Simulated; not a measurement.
All numbers below come from DFT PBE, scalar-relativistic, plane waves, PAW. All cells share a 420 eV cutoff and Γ-centred k meshes spaced about 0.3 Å⁻¹ or finer (0.25 for metals, 2π included). No spin polarisation.

All energies are static (0 K, no zero-point motion).

Two forms of Ge₄S₃ were relaxed alike.

A. Space group R-3m (No. 166), trigonal, a = 3.677 Å, c = 35.253 Å. Ge on its first site has 3 S at 2.74 Å and 3 Ge at 2.80 Å; Ge on its second site is surrounded by 6 S at 2.65–2.68 Å; S on a site of symmetry 3m has 6 Ge at 2.65–2.74 Å; S on a site of symmetry -3m has 6 Ge at 2.68 Å.

B. Space group P-43m (No. 215), cubic, a = 5.340 Å. Ge is surrounded by 3 S at 2.53 Å and 3 Ge at 2.95 Å; S is surrounded by 4 Ge at 2.53 Å.

Task: Which form is favoured at zero pressure, and by what margin per atom?

Result: A is lower, by 18 meV/atom. A has space group R-3m (No. 166), 19.7 Å³/atom and no gap on its mesh; B has space group P-43m (No. 215), 21.8 Å³/atom and no gap. Counting S atoms around Ge (those within 1.25 times the shortest such distance or 1.15 times the sum of covalent radii; the shortest distance is added where it is long for a bond; a slash parts the counts of unlike sites), A has Ge 3 from 2.7 Å/6 and B has Ge 3. The denser one is the lower, and pressure would at first widen the difference. Both come from trial cells of a structure search, whose lowest cell (Pmm2, 27.4 Å³/atom) lies 66 meV/atom below the lower of the two.

The k mesh leaves some 4 meV/atom of noise in the energy of each metallic cell. Cells relaxed within their symmetry can be saddle points. Some candidate types were left out of the draw beforehand, so a known form may be missing.

Time and hardware: 3 of the runs behind this (PBE cell relaxation; inputs of 7 to 14 atoms) took 55 s to 9.6 min of wall time each, on 1 to 4 threads of Intel Xeon Platinum 8259CL (Skylake/Cascade Lake). Launch command of the longest: `dft run input.yaml --threads 4 --pin off --max-ram 10240MiB --backend cpu --events-out ev --progress --plain --runs-dir out`. The hosts were shared, and the program was a development build.
